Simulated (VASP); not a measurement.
# Ni (Fm-3m) in VASP: further runs

Aim: see how the results for Ni move with the level of theory and the settings. Levels: PBEsol, LDA. Tasks: single point.

Program: VASP 6.6.1. These are calculated values, not measurements. Logs are shortened: lines on timing, memory, paths and dates and some standing lists are left out, and cuts for length are marked.

## Step 1: The structure

Symmetry: Fm-3m, No. 225, cubic system. The conventional cell has a = 3.463 Å, b = 3.463 Å, c = 3.463 Å, α = 90.00°, β = 90.00°, γ = 90.00°. Around Ni (site symmetry m-3m) lie 12 Ni at 2.45 Å.

The cell was built by a generator and needn't be a form met in nature.

## Step 2: Single point, PBEsol, collinear spin, ferromagnetic start

Contents of INCAR:

```
SYSTEM = Ni
PREC = Accurate
ENCUT = 320
EDIFF = 1E-6
ISMEAR = -1
SIGMA = 0.05
LREAL = .False.
LASPH = .True.
NELM = 100
ALGO = Normal
ISIF = 2
LWAVE = .False.
LCHARG = .True.
ISPIN = 2
MAGMOM = 1 1 1 1 1 1 1 1 1 1 1 1 1 1 1 1 1 1 1 1 1 1 1 1 1 1 1 1 1 1 1 1
LORBIT = 11
LMAXMIX = 4
GGA = PS
LELF = .True.
LVHAR = .True.
NBANDS = 186
```

Contents of KPOINTS:

```
Automatic mesh
0
Gamma
  5 5 5
  0 0 0
```

Contents of POSCAR:

```
Ni
1.0
    6.9260000000      0.0000000000      0.0000000000
    0.0000000000      6.9260000000      0.0000000000
    0.0000000000      0.0000000000      6.9260000000
Ni
32
Direct
    0.0000000000      0.0000000000      0.0000000000
    0.0000000000      0.0000000000      0.5000000000
    0.0000000000      0.5000000000      0.0000000000
    0.0000000000      0.5000000000      0.5000000000
    0.5000000000      0.0000000000      0.0000000000
    0.5000000000      0.0000000000      0.5000000000
    0.5000000000      0.5000000000      0.0000000000
    0.5000000000      0.5000000000      0.5000000000
    0.0000000000      0.2500000000      0.2500000000
    0.0000000000      0.2500000000      0.7500000000
    0.0000000000      0.7500000000      0.2500000000
    0.0000000000      0.7500000000      0.7500000000
    0.5000000000      0.2500000000      0.2500000000
    0.5000000000      0.2500000000      0.7500000000
    0.5000000000      0.7500000000      0.2500000000
    0.5000000000      0.7500000000      0.7500000000
    0.2500000000      0.0000000000      0.2500000000
    0.2500000000      0.0000000000      0.7500000000
    0.2500000000      0.5000000000      0.2500000000
    0.2500000000      0.5000000000      0.7500000000
    0.7500000000      0.0000000000      0.2500000000
    0.7500000000      0.0000000000      0.7500000000
    0.7500000000      0.5000000000      0.2500000000
    0.7500000000      0.5000000000      0.7500000000
    0.2500000000      0.2500000000      0.0000000000
    0.2500000000      0.2500000000      0.5000000000
    0.2500000000      0.7500000000      0.0000000000
    0.2500000000      0.7500000000      0.5000000000
    0.7500000000      0.2500000000      0.0000000000
    0.7500000000      0.2500000000      0.5000000000
    0.7500000000      0.7500000000      0.0000000000
    0.7500000000      0.7500000000      0.5000000000
```

Potentials or basis: VASP PAW PBE potentials, release 64 (Ni).

On the command line:

```bash
$ cat potpaw_PBE.64/Ni/POTCAR > POTCAR
$ mpirun -np 1 vasp_std > vasp.out
```

OUTCAR:

```text
SYSTEM = Ni
   PREC = Accurate
   ENCUT = 320
   EDIFF = 1E-6
   ISMEAR = -1
   LREAL = .False.
   LASPH = .True.
   NELM = 100
   ISIF = 2
   ISPIN = 2
   LORBIT = 11
   GGA = PS

 ion  position               nearest neighbor table
   1  0.000  0.000  0.000-   9 2.45  10 2.45  11 2.45  12 2.45  17 2.45  18 2.45  21 2.45  22 2.45
                            25 2.45  27 2.45  29 2.45  31 2.45
   2  0.000  0.000  0.500-   9 2.45  10 2.45  11 2.45  12 2.45  17 2.45  18 2.45  21 2.45  22 2.45
                            26 2.45  28 2.45  30 2.45  32 2.45
   3  0.000  0.500  0.000-   9 2.45  10 2.45  11 2.45  12 2.45  19 2.45  20 2.45  23 2.45  24 2.45
                            25 2.45  27 2.45  29 2.45  31 2.45
   4  0.000  0.500  0.500-   9 2.45  10 2.45  11 2.45  12 2.45  19 2.45  20 2.45  23 2.45  24 2.45
                            26 2.45  28 2.45  30 2.45  32 2.45
   5  0.500  0.000  0.000-  13 2.45  14 2.45  15 2.45  16 2.45  17 2.45  18 2.45  21 2.45  22 2.45
                            25 2.45  27 2.45  29 2.45  31 2.45
   6  0.500  0.000  0.500-  13 2.45  14 2.45  15 2.45  16 2.45  17 2.45  18 2.45  21 2.45  22 2.45
                            26 2.45  28 2.45  30 2.45  32 2.45
   7  0.500  0.500  0.000-  13 2.45  14 2.45  15 2.45  16 2.45  19 2.45  20 2.45  23 2.45  24 2.45
                            25 2.45  27 2.45  29 2.45  31 2.45
   8  0.500  0.500  0.500-  13 2.45  14 2.45  15 2.45  16 2.45  19 2.45  20 2.45  23 2.45  24 2.45
                            26 2.45  28 2.45  30 2.45  32 2.45
   9  0.000  0.250  0.250-   1 2.45   2 2.45   3 2.45   4 2.45  17 2.45  19 2.45  21 2.45  23 2.45
[... 33 lines left out ...]
  26  0.250  0.250  0.500-   2 2.45   4 2.45   6 2.45   8 2.45   9 2.45  10 2.45  13 2.45  14 2.45
                            17 2.45  18 2.45  19 2.45  20 2.45
  27  0.250  0.750  0.000-   1 2.45   3 2.45   5 2.45   7 2.45  11 2.45  12 2.45  15 2.45  16 2.45
                            17 2.45  18 2.45  19 2.45  20 2.45
  28  0.250  0.750  0.500-   2 2.45   4 2.45   6 2.45   8 2.45  11 2.45  12 2.45  15 2.45  16 2.45
                            17 2.45  18 2.45  19 2.45  20 2.45
  29  0.750  0.250  0.000-   1 2.45   3 2.45   5 2.45   7 2.45   9 2.45  10 2.45  13 2.45  14 2.45
                            21 2.45  22 2.45  23 2.45  24 2.45
  30  0.750  0.250  0.500-   2 2.45   4 2.45   6 2.45   8 2.45   9 2.45  10 2.45  13 2.45  14 2.45
                            21 2.45  22 2.45  23 2.45  24 2.45
  31  0.750  0.750  0.000-   1 2.45   3 2.45   5 2.45   7 2.45  11 2.45  12 2.45  15 2.45  16 2.45
                            21 2.45  22 2.45  23 2.45  24 2.45
  32  0.750  0.750  0.500-   2 2.45   4 2.45   6 2.45   8 2.45  11 2.45  12 2.45  15 2.45  16 2.45
                            21 2.45  22 2.45  23 2.45  24 2.45

  LATTYP: Found a simple cubic cell.
 ALAT       =     6.9260000000

  Lattice vectors:

 A1 = (   6.9260000000,   0.0000000000,   0.0000000000)
 A2 = (   0.0000000000,   6.9260000000,   0.0000000000)
 A3 = (   0.0000000000,   0.0000000000,   6.9260000000)

Analysis of symmetry for initial positions (statically):
=====================================================================
 Subroutine PRICEL returns following result:

  LATTYP: Found a face centered cubic cell.
 ALAT       =     3.4630000000
[... 12 lines left out ...]
 Subroutine GETGRP returns: Found 48 space group operations
 (whereof 48 operations were pure point group operations)
 out of a pool of 48 trial point group operations.

The static configuration has the point symmetry O_h .

Analysis of symmetry for dynamics (positions and initial velocities):
=====================================================================
 Subroutine PRICEL returns following result:

  LATTYP: Found a face centered cubic cell.
 ALAT       =     3.4630000000
[... 12 lines left out ...]
 Subroutine GETGRP returns: Found 48 space group operations
 (whereof 48 operations were pure point group operations)
 out of a pool of 48 trial point group operations.

The dynamic configuration has the point symmetry O_h .

Analysis of structural, dynamic, and magnetic symmetry:
=====================================================================
 Subroutine PRICEL returns following result:

  LATTYP: Found a face centered cubic cell.
 ALAT       =     3.4630000000
[... 12 lines left out ...]
 Subroutine GETGRP returns: Found 48 space group operations
 (whereof 48 operations were pure point group operations)
 out of a pool of 48 trial point group operations.

The overall configuration has the point symmetry O_h .

 Subroutine INISYM returns: Found 48 space group operations
 (whereof 48 operations are pure point group operations),
 and found    32 'primitive' translations

----------------------------------------------------------------------------------------

                                     Primitive cell

  volume of cell :      10.3824

  direct lattice vectors                    reciprocal lattice vectors
[... 61 lines left out ...]
   PREC   = accura    normal or accurate (medium, high low for compatibility)
   ISTART =      0    job   : 0-new  1-cont  2-samecut
   ICHARG =      2    charge: 1-file 2-atom 10-const
   ISPIN  =      2    spin polarized calculation?
   LNONCOLLINEAR =      F non collinear calculations
   LSORBIT =      F    spin-orbit coupling
   LASPH  =      T    aspherical Exc in radial PAW
   ENCUT  =  320.0 eV  23.52 Ry    4.85 a.u.  10.10 10.10 10.10*2*pi/ulx,y,z
   NELM   =    100;   NELMIN=  2; NELMDL= -5     # of ELM steps
   EDIFF  = 0.1E-05   stopping-criterion for ELM
[... 8 lines left out ...]
   TEBEG  =    0.0;   TEEND  =   0.0 temperature during run
   PSTRESS=    0.0 pullay stress
   NELECT =     320.0000    total number of electrons
   NUPDOWN=      -1.0000    fix difference up-down
   EMIN   =  10.00;   EMAX   =-10.00  energy-range for DOS
   EFERMI =   0.00;   METHOD = LEGACY
   ISMEAR =    -1;   SIGMA  =   0.05  broadening in eV -4-tet -1-fermi 0-gaus
   EFERMI_NEDOS =   21; number of points for ismear=-14 and -15
   IALGO  =     38    algorithm
   IMIX   =      4    mixing-type and parameters
     AMIX     =   0.40;   BMIX     =  1.00
     AMIX_MAG =   1.60;   BMIX_MAG =  1.00
  volume/ion in A,a.u.               =      10.38        70.06
  Fermi-wavevector in a.u.,A,eV,Ry     =   1.616748  3.055211 35.563917  2.613874
  Thomas-Fermi vector in A             =   2.711284
   LORBIT       =     11    0 simple, 1 ext, 2 COOP (PROOUT), +10 PAW based schemes
   GGA     = PS    functional components
   LHFCALC =     F    Hartree Fock is set to
   AEXX    =    0.0000 exact exchange contribution
   IVDW    =     0    specifies the selected vdW correction
   LEPSILON=     F    determine dielectric tensor
   LRPA    =     F    only Hartree local field effects (RPA)
 spin polarized calculation
  energy-cutoff  :      320.00
  volume of cell :      332.24
 maximum number of plane-waves:      4385
   NGX = 21   NGY = 21   NGZ = 21

 number of electron     320.0002356 magnetization      20.1161295

 Free energy of the ion-electron system (eV)
  ---------------------------------------------------
  ext. energy  EPLUGINS =         0.00000000
  ---------------------------------------------------
  free energy    TOTEN  =      -196.91216889 eV

  energy without entropy =     -196.48109222  energy(sigma->0) =     -196.69663056

 E-fermi :   9.8736     XC(G=0): -13.7196

 val. band max:        9.8645007860   @ k =   0.4000   0.2000   0.0000
 cond. band min:       9.8804107353   @ k =   0.2000   0.2000   0.2000
 fundamental gap:      0.0159099493
 Fermi energy:         9.8735756812

 spin component 1

 k-point     1 :       0.0000    0.0000    0.0000
  band No.  band energies     occupation
      1       0.4708      1.00000
      2       3.4436      1.00000
      3       3.4436      1.00000
      4       3.4436      1.00000
      5       3.4436      1.00000
      6       3.4436      1.00000
[... 1739 lines left out ...]
    171      10.9487      0.00000
    172      11.5437      0.00000
 Fermi energy:         9.8735756812

 spin component 2

 k-point     1 :       0.0000    0.0000    0.0000
  band No.  band energies     occupation
      1       0.4646      1.00000
      2       3.4751      1.00000
      3       3.4751      1.00000
      4       3.4751      1.00000
      5       3.4751      1.00000
      6       3.4751      1.00000
[... 1739 lines left out ...]
    171      11.4262      0.00000
    172      11.9859      0.00000
 [bands above 172 left out]

------------------------ aborting loop because EDIFF is reached ----------------------------------------

  FORCE on cell =-STRESS in cart. coord.  units (eV):
  Direction    XX          YY          ZZ          XY          YZ          ZX
  --------------------------------------------------------------------------------------
  -------------------------------------------------------------------------------------
  Total       -0.3299211     -0.3299211     -0.3299211      0.0000000      0.0000000      0.0000000
  in kB       -1.5910110     -1.5910110     -1.5910110      0.0000000      0.0000000      0.0000000
  external PRESSURE =      -1.5910110 kB  Pullay stress =       0.0000000 kB

 VOLUME and BASIS-vectors are now :
 -----------------------------------------------------------------------------
  energy-cutoff  :      320.00
  volume of cell :      332.24
      direct lattice vectors                 reciprocal lattice vectors
     6.926000000  0.000000000  0.000000000     0.144383483  0.000000000  0.000000000
     0.000000000  6.926000000  0.000000000     0.000000000  0.144383483  0.000000000
     0.000000000  0.000000000  6.926000000     0.000000000  0.000000000  0.144383483

 POSITION                                       TOTAL-FORCE (eV/Angst)
 -----------------------------------------------------------------------------------
      0.00000      0.00000      0.00000         0.000000     -0.000000      0.000000
      0.00000      0.00000      3.46300        -0.000000      0.000000      0.000000
      0.00000      3.46300      0.00000         0.000000      0.000000      0.000000
      0.00000      3.46300      3.46300        -0.000000     -0.000000     -0.000000
      3.46300      0.00000      0.00000        -0.000000     -0.000000     -0.000000
      3.46300      0.00000      3.46300         0.000000      0.000000     -0.000000
[... 24 lines left out ...]
      5.19450      5.19450      0.00000        -0.000000      0.000000      0.000000
      5.19450      5.19450      3.46300         0.000000      0.000000     -0.000000
 -----------------------------------------------------------------------------------
    total drift:                               -0.000000      0.000000      0.000000

  FREE ENERGIE OF THE ION-ELECTRON SYSTEM (eV)
  ---------------------------------------------------
  free  energy   TOTEN  =      -196.9121688938 eV

  energy  without entropy=     -196.4810922195  energy(sigma->0) =     -196.69663056

 total charge

# of ion       s       p       d       tot
------------------------------------------
    1        0.522   0.548   8.320   9.389
    2        0.522   0.548   8.320   9.389
    3        0.522   0.548   8.320   9.389
    4        0.522   0.548   8.320   9.389
    5        0.522   0.548   8.320   9.389
    6        0.522   0.548   8.320   9.389
[... 24 lines left out ...]
   31        0.522   0.548   8.320   9.389
   32        0.522   0.548   8.320   9.389
--------------------------------------------------
tot         16.705  17.530 266.228 300.463

 magnetization (x)

# of ion       s       p       d       tot
------------------------------------------
    1       -0.006  -0.023   0.664   0.634
    2       -0.006  -0.023   0.664   0.634
    3       -0.006  -0.023   0.664   0.634
    4       -0.006  -0.023   0.664   0.634
    5       -0.006  -0.023   0.664   0.634
    6       -0.006  -0.023   0.664   0.634
[... 24 lines left out ...]
   31       -0.006  -0.023   0.664   0.634
   32       -0.006  -0.023   0.664   0.634
--------------------------------------------------
tot         -0.194  -0.751  21.239  20.295
```

It took 10 min on 1 thread of AMD EPYC 9R45 (Zen 5), shared host; peak memory 0.52 GiB.

What came out:

```yaml
Free_energy: -196.9122 eV
Pressure: -0.2 GPa
Band_gap_on_the_k_mesh: none (metal or under the smearing width)
Net_moment: 20.12 μB per cell
Site_moments: Ni +0.63 μB
Valence_electrons_inside_the_program's_atomic_spheres: Ni 9.39
```

Caveat: the cutoff is under 1.25 times the usual one of these potentials, so pressure, stress and relaxed cells hold a basis-set (Pulay) error; the PAW data sets were made with another functional, which shifts forces and pressure a little.

## Step 3: Single point, LDA, collinear spin, ferromagnetic start

This run uses another cell than the first one, of 10.03 Å³/atom, 0.966 times its volume.

Contents of INCAR:

```
ALGO = Normal
EDIFF = 1E-6
ENCUT = 320
GGA = CA
ISIF = 2
ISMEAR = -1
ISPIN = 2
LASPH = True
LCHARG = False
LMAXMIX = 4
LORBIT = 11
LREAL = False
LWAVE = False
MAGMOM = 1 1 1 1 1 1 1 1 1 1 1 1 1 1 1 1 1 1 1 1 1 1 1 1 1 1 1 1 1 1 1 1
NBANDS = 186
NELM = 100
PREC = Accurate
SIGMA = 0.05
```

Contents of KPOINTS:

```
k-points
0
Gamma
  5 5 5
```

Edit POSCAR of step 2 so:

```diff
@@ -2,5 +2,5 @@
 1.0
-    6.9260000000      0.0000000000      0.0000000000
-    0.0000000000      6.9260000000      0.0000000000
-    0.0000000000      0.0000000000      6.9260000000
+    6.8460000000      0.0000000000      0.0000000000
+    0.0000000000      6.8460000000      0.0000000000
+    0.0000000000      0.0000000000      6.8460000000
 Ni
```

Potentials or basis: VASP PAW LDA potentials, release 64 (Ni).

On the command line:

```bash
$ cat potpaw_LDA.64/Ni/POTCAR > POTCAR
$ mpirun -np 1 vasp_std > vasp.out
```

Wall time 7.8 min (1 thread of AMD EPYC 9R45 (Zen 5), shared host); peak memory 0.45 GiB.

It converged, with:

```yaml
Free_energy: -211.1255 eV
Pressure: 0.0 GPa
Band_gap_on_the_k_mesh: none (metal or under the smearing width)
Net_moment: 19.07 μB per cell
Site_moments: Ni +0.60 μB
Valence_electrons_inside_the_program's_atomic_spheres: Ni 9.46
```

Levels at points of the mesh, in eV from the Fermi level:
Spin up:
```tsv
k point	band 167	band 168	band 169	band 170	band 171	band 172	band 173	band 174
(0.00, 0.00, 0.00)	-0.31	-0.31	-0.31	-0.31	-0.31	1.21	1.21	1.21
```
Spin down:
```
           k point  band 147  band 148  band 149  band 150  band 151  band 152  band 153  band 154
(0.00, 0.00, 0.00)     -0.30     -0.30      0.13      0.13      0.13      0.16      0.16      0.16
```

Caveat: the cutoff is under 1.25 times the usual one of these potentials, so pressure, stress and relaxed cells hold a basis-set (Pulay) error.
